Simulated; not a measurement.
**Ga started on a Cu site in zincblende CuI, 64 atoms, charge 0**

All numbers below come from an electronic-structure code, DFT, PBEsol, PAW, plane waves.

Command:

```sh
dft run in.yaml --threads 8 --pin off --max-ram 118750MiB --runs-dir r --events-out ev --progress --plain --backend cuda --devices 0, --max-vram 170GiB
```

The input less its lattice and atoms:

```yaml
crystal:
  symmetry: { detect: false }
kpoints:
  mp_grid: { grid: [1, 1, 1], shift: [0.25, 0.25, 0.25] }
hamiltonian:
  xc: pbesol
scf:
  occupations: { method: fermi_dirac, width: 0.01 }
relax:
  f_tol: 0.03
  max_steps: 80
  escape_saddle: false
  adjacent_minimum: "off"
output:
  forces: true
  eigenvalues: true
  populations: true
```

Start:

```
Cu Ga I
1.0
    11.88167    0.00000    0.00000
     0.00000   11.88167    0.00000
     0.00000    0.00000   11.88167
Cu Ga I
31 1 32
Cartesian
  11.8768 11.8681 11.8575
  0.0211 11.8724 5.9206
  11.8809 5.9365 11.8755
  11.8595 5.9576 5.9634
  5.9219 11.8784 0.0364
  5.9410 0.0333 5.9377
  5.9680 5.9752 11.8766
  2.9465 2.9655 0.0035
  2.9886 2.9620 5.9128
  3.0040 8.9281 11.8809
  2.9673 8.8714 5.9336
  8.9277 2.9698 11.8528
  8.9165 2.9902 5.9752
  8.9069 8.9129 0.0035
  8.9219 8.8999 5.9599
  3.0010 11.8673 2.9726
  2.9448 0.0014 8.9039
  2.9925 5.8952 2.9601
  2.9591 5.9471 8.9253
  8.8924 0.0259 2.9585
  8.9258 0.0195 8.9057
  8.8976 5.9532 2.9763
  8.8923 5.9449 8.8924
  0.0416 2.9463 2.9907
  11.8520 2.9981 8.9203
  11.8543 8.9337 2.9471
  11.8685 8.9037 8.9460
  5.9307 2.9530 2.9916
  5.9478 2.9674 8.9242
  5.9519 8.9467 2.9636
  5.9094 8.9059 8.8784
  5.9507 5.9206 5.9299
  1.4564 1.5023 1.4701
  1.5122 1.4636 7.4128
  1.4765 7.4412 1.4347
  1.4884 7.4420 7.4192
  7.4146 1.5163 1.4863
  7.4262 1.4994 7.4121
  7.4063 7.4335 1.5311
  7.4025 7.4332 7.3824
  4.4557 4.4878 1.5260
  4.5051 4.4502 7.4162
  4.4334 10.3913 1.4885
  4.4493 10.3805 7.4168
  10.4029 4.4389 1.4827
  10.3908 4.4204 7.4135
  10.4013 10.4321 1.5230
  10.4072 10.4127 7.4176
  4.4446 1.4359 4.4316
  4.4567 1.4349 10.4052
  4.4777 7.4652 4.4562
  4.4583 7.4267 10.3507
  10.3619 1.4685 4.4695
  10.4047 1.5178 10.3595
  10.3465 7.4233 4.4562
  10.3967 7.4222 10.4076
  1.4846 4.4533 4.4677
  1.4906 4.4624 10.3880
  1.5250 10.4338 4.4404
  1.5106 10.3922 10.3952
  7.4186 4.4432 4.4808
  7.4379 4.4482 10.3860
  7.4037 10.4021 4.4415
  7.4381 10.4317 10.4068
```

Steps:

| step | energy less the first (eV) | largest force component (eV/Å) |
| --- | --- | --- |
| start | 0.000 | 1.750 |
| 1 | -1.566 | 0.792 |
| 2 | -2.148 | 0.101 |
| 3 | -2.195 | 0.102 |
| 4 | -2.209 | 0.037 |
| 5 | -2.226 | 0.080 |
| 6 | -2.248 | 0.121 |
| 7 | -2.276 | 0.145 |
| 8 | -2.323 | 0.158 |
| 9 | -2.381 | 0.181 |
| 10 | -2.457 | 0.192 |
| 11 | -2.542 | 0.175 |
| 12 | -2.639 | 0.145 |
| 13 | -2.709 | 0.091 |
| 14 | -2.748 | 0.087 |
| 15 | -2.753 | 0.039 |
| 16 | -2.755 | 0.017 |

A structure on the way, about -2.15 eV from the start:

```xyz
64
Lattice="11.8817 0.0000 0.0000 0.0000 11.8817 0.0000 0.0000 0.0000 11.8817" Properties=species:S:1:pos:R:3 pbc="T T T"
Cu   11.8815   11.8769   11.8688
Cu    0.0142   11.8808    5.9288
Cu   11.8813    5.9354    0.0017
Cu   11.8719    5.9573    5.9508
Cu    5.9375   11.8815    0.0155
Cu    5.9416    0.0166    5.9437
Cu    5.9566    5.9611   11.8804
Cu    2.9639    2.9674    0.0071
Cu    2.9477    2.9373    5.9162
Cu    2.9818    8.9185   11.8795
Cu    2.9215    8.9416    5.9588
Cu    8.9339    2.9700   11.8719
Cu    8.9615    2.9329    5.9800
Cu    8.9152    8.9246    0.0037
Cu    8.9603    8.9564    5.9272
Cu    2.9720   11.8810    2.9577
Cu    2.9532    0.0051    8.9117
Cu    2.9435    5.9173    2.9312
Cu    2.9255    5.9617    8.9545
Cu    8.9054    0.0224    2.9598
Cu    8.9246    0.0064    8.9131
Cu    8.9526    5.9611    2.9275
Cu    8.9382    5.9301    8.9384
Cu    0.0209    2.9555    2.9856
Cu    0.0005    2.9804    8.9188
Cu   11.8766    8.9293    2.9540
Cu   11.8713    8.9148    8.9379
Cu    5.9200    2.9317    2.9437
Cu    5.9632    2.9202    8.9745
Cu    5.9701    8.9810    2.9266
Cu    5.9124    8.9598    8.9367
Ga    5.9047    5.9159    5.8941
I     1.4755    1.4819    1.4773
I     1.4613    1.4651    7.4233
I     1.4592    7.4331    1.4513
I     1.4712    7.4340    7.4338
I     7.4275    1.4740    1.4487
I     7.4266    1.4773    7.4330
I     7.4292    7.4372    1.4856
I     7.6018    7.6164    7.5986
I     4.4534    4.4566    1.4771
I     4.2591    4.2455    7.6495
I     4.4431   10.4194    1.4523
I     4.4392   10.4070    7.4215
I    10.4277    4.4397    1.4647
I    10.4029    4.4520    7.4317
I    10.3890   10.4102    1.4820
I    10.4263   10.4209    7.4289
I     4.4436    1.4715    4.4395
I     4.4402    1.4479   10.4243
I     4.2473    7.6564    4.2352
I     4.4521    7.4301   10.3909
I    10.4163    1.4553    4.4525
I    10.4027    1.4865   10.3845
I    10.3980    7.4357    4.4399
I    10.4062    7.4248   10.4216
I     1.4804    4.4594    4.4567
I     1.4626    4.4489   10.4191
I     1.4620   10.4213    4.4353
I     1.4852   10.3911   10.3945
I     7.6535    4.2403    4.2516
I     7.4338    4.4500   10.4036
I     7.4326   10.4144    4.4495
I     7.4297   10.4224   10.4124
```

End:

```
Cu Ga I
1.0
    11.88167    0.00000    0.00000
     0.00000   11.88167    0.00000
     0.00000    0.00000   11.88167
Cu Ga I
31 1 32
Direct
  0.00117 0.00141 0.00103
  0.00068 0.00092 0.50373
  0.00068 0.50413 0.00056
  0.99835 0.50496 0.50458
  0.50390 0.00092 0.00056
  0.50473 0.99859 0.50458
  0.50472 0.50495 0.99820
  0.24950 0.24973 0.99872
  0.25477 0.25501 0.50278
  0.25097 0.75217 0.00183
  0.24786 0.75840 0.50537
  0.75193 0.25120 0.00183
  0.75820 0.24808 0.50539
  0.75226 0.75249 0.00042
  0.74771 0.74794 0.50705
  0.24949 0.99911 0.24935
  0.25097 0.00222 0.75179
  0.25476 0.50315 0.25463
  0.24785 0.50575 0.75804
  0.75193 0.00221 0.25082
  0.75226 0.00081 0.75212
  0.75820 0.50576 0.24769
  0.74770 0.50743 0.74755
  0.99886 0.24972 0.24934
  0.00199 0.25120 0.75178
  0.00199 0.75216 0.25083
  0.00056 0.75250 0.75212
  0.50292 0.25500 0.25463
  0.50552 0.24809 0.75804
  0.50552 0.75841 0.24771
  0.50718 0.74794 0.74756
  0.39046 0.39070 0.39033
  0.12575 0.12599 0.12559
  0.12646 0.12668 0.62543
  0.12648 0.62582 0.12631
  0.12608 0.62770 0.62733
  0.62558 0.12670 0.12634
  0.62748 0.12633 0.62733
  0.62747 0.62770 0.12594
  0.61899 0.61924 0.61885
  0.37668 0.37692 0.11801
  0.37236 0.37260 0.64374
  0.37617 0.87828 0.12358
  0.37726 0.87691 0.62910
  0.87805 0.37639 0.12356
  0.87667 0.37751 0.62913
  0.87625 0.87647 0.12572
  0.87514 0.87538 0.62626
  0.37668 0.11839 0.37655
  0.37618 0.12394 0.87792
  0.37236 0.64412 0.37220
  0.37727 0.62948 0.87652
  0.87804 0.12396 0.37602
  0.87626 0.12610 0.87609
  0.87667 0.62950 0.37713
  0.87513 0.62663 0.87499
  0.11813 0.37690 0.37654
  0.12370 0.37641 0.87793
  0.12373 0.87828 0.37603
  0.12586 0.87649 0.87610
  0.64396 0.37256 0.37218
  0.62927 0.37750 0.87652
  0.62926 0.87691 0.37713
  0.62640 0.87537 0.87499
```

The run converged.

Time: 21 s of wall time on one NVIDIA GB200 with 8 processor threads, on a host shared with other runs; peak host memory 2.2 GiB.

Q: How much energy did the relaxation gain, and which atom moved most?

A: 2.75 eV in 16 steps, from a start with small random displacements; atom 32 (Ga) moved 2.24 Å, the median atom 0.06 Å (drift of the whole cell removed).

The one k point has no symmetry partners, which can distort the end along one axis.
